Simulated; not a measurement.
MgTe built on the rocksalt prototype, relaxed with r2SCAN. Space group Fm-3m (No. 225), cubic; a = 5.951 Å in the conventional setting, 26.34 Å³ an atom. Mg is surrounded by 6 Te at 2.98 Å; Te is surrounded by 6 Mg at 2.98 Å.

The axes x, y and z are those of this cell:
```
Mg Te
1.0
     0.00000    2.97540    2.97540
     2.97540    0.00000    2.97540
     2.97540    2.97540    0.00000
Mg Te
1 1
Direct
  0.00000 0.00000 0.00000
  0.50000 0.50000 0.50000
```

Unstrained: PBE gives an indirect gap of 0.450 eV, from Γ–K (0.19 of the way from Γ) to X; the least direct gap is 2.181 eV at Γ. The r2SCAN gap is indirect, 0.996 eV (Γ–K (0.19 of the way from Γ) to X), below the direct gap of 2.852 eV at X. The HSE06 gap is indirect, 1.069 eV (Γ–K (0.19 of the way from Γ) to X), below the direct gap of 3.035 eV at Γ. Meshes: PBE 8×8×8, r2SCAN 8×8×8, HSE06 6×6×6. Strains are changes of length per length, and xy shears are angles. After each strain the atoms were relaxed again with r2SCAN within the symmetry that the strain leaves, so tilts or polar shifts that break it weren't tested; points keep the names that they have in the unstrained zone. These are computed values for a spin-unpolarised cell that may be hypothetical; none is a measurement.

Problem. Apply uniaxial -1.5 % along [111], other directions held. How far does the gap move, against the unstrained cell?

Solution. PBE: the gap goes from 0.450 to 0.364 eV (-0.086 eV); the edges go from Γ–K (0.19) → X to Γ → X. r2SCAN: the gap goes from 0.996 to 0.901 eV (-0.095 eV); the edges go from Γ–K (0.19) → X to Γ → X. HSE06: the gap goes from 1.069 to 0.981 eV (-0.088 eV); the edges go from Γ–K (0.19) → X to Γ → X. The r2SCAN energy rises by 1.7 meV an atom.

Problem. Apply epitaxial +1.5 % in the xy plane, free normal strain -0.86 %. How far does the gap move, against the unstrained cell?

Solution. PBE: the gap goes from 0.450 to 0.324 eV (-0.126 eV); the X points, equivalent before, split by 117 meV, and the conduction bottom lies at those like (1/2, 1/2, 0); the edges go from Γ–K (0.19) → X to Γ → X. r2SCAN: the gap goes from 0.996 to 0.857 eV (-0.139 eV); the X points, equivalent before, split by 128 meV, and the conduction bottom lies at those like (1/2, 1/2, 0); the edges go from Γ–K (0.19) → X to Γ → X. HSE06: the gap goes from 1.069 to 0.927 eV (-0.142 eV); the X points, equivalent before, split by 129 meV, and the conduction bottom lies at those like (1/2, 1/2, 0); the edges go from Γ–K (0.19) → X to Γ → X. The r2SCAN energy rises by 3.8 meV an atom.

Problem. Apply xy shear, engineering strain (angle) -5.0 %. How far does the gap move, against the unstrained cell?

Solution. PBE: the gap goes from 0.450 to 0.160 eV (-0.290 eV); the X points, equivalent before, split by 47 meV, and the conduction bottom lies at those like (1/2, 1/2, 0); the edges go from Γ–K (0.19) → X to Γ → X. r2SCAN: the gap goes from 0.996 to 0.684 eV (-0.312 eV); the X points, equivalent before, split by 52 meV, and the conduction bottom lies at those like (1/2, 1/2, 0); the edges go from Γ–K (0.19) → X to Γ → X. HSE06: the gap goes from 1.069 to 0.763 eV (-0.306 eV); the X points, equivalent before, split by 51 meV, and the conduction bottom lies at those like (1/2, 1/2, 0); the edges go from Γ–K (0.19) → X to Γ → X. The r2SCAN energy rises by 7.1 meV an atom.

Problem. Estimate what uniaxial -1.0 % along x, other directions held does to the gap.

Solution. PBE: the gap goes from 0.450 to 0.405 eV (-0.045 eV); the X points, equivalent before, split by 54 meV, and the conduction bottom lies at those like (0, 1/2, 1/2); the edges go from Γ–K (0.19) → X to Γ–K (0.15) → X. r2SCAN: the gap goes from 0.996 to 0.945 eV (-0.051 eV); the X points, equivalent before, split by 58 meV, and the conduction bottom lies at those like (0, 1/2, 1/2); the edges go from Γ–K (0.19) → X to Γ → X. HSE06: the gap goes from 1.069 to 1.020 eV (-0.049 eV); the X points, equivalent before, split by 59 meV, and the conduction bottom lies at those like (0, 1/2, 1/2); the edges go from Γ–K (0.19) → X to Γ–K (0.15) → X. The r2SCAN energy rises by 0.7 meV an atom.

Problem. Apply uniaxial +5.0 % along z, other directions held. How far does the gap move, against the unstrained cell?

Solution. PBE: the gap goes from 0.450 to 0.199 eV (-0.251 eV); the edges go from Γ–K (0.19) → X to Γ → X. r2SCAN: the gap goes from 0.996 to 0.731 eV (-0.265 eV); the edges go from Γ–K (0.19) → X to Γ → X. HSE06: the gap goes from 1.069 to 0.788 eV (-0.281 eV); the edges go from Γ–K (0.19) → X to Γ → X. The r2SCAN energy rises by 16.3 meV an atom.

No spin-orbit coupling is included; it can move band edges with weight on the heavy atoms by tenths of an eV.

Where an edge lies off the special points, it is a point of the mesh or the k point where a search put PBE's edge or least direct gap, reused for the other functionals, whose own edges may lie a little apart.

The meshes of the hybrids are coarse, so their gaps aren't converged to the digits shown.

Wall time of the runs with 2 atoms in the input: PBE single point (6 runs), 1.9 to 3.3 s each; r2SCAN single point (6 runs), 3.6 to 7.3 s each; HSE06 single point (6 runs), 1.7 to 2.1 min each. They ran on 4 threads of Intel Xeon at 2.5 GHz (Skylake/Cascade Lake). Launch command: `dft run input.yaml --threads 4 --pin off --max-ram 4608MiB --backend cpu --events-out ev --progress --plain --runs-dir out`. Each time covers all that its run computed. The hosts were shared, so the times are rough. The program was a development build.
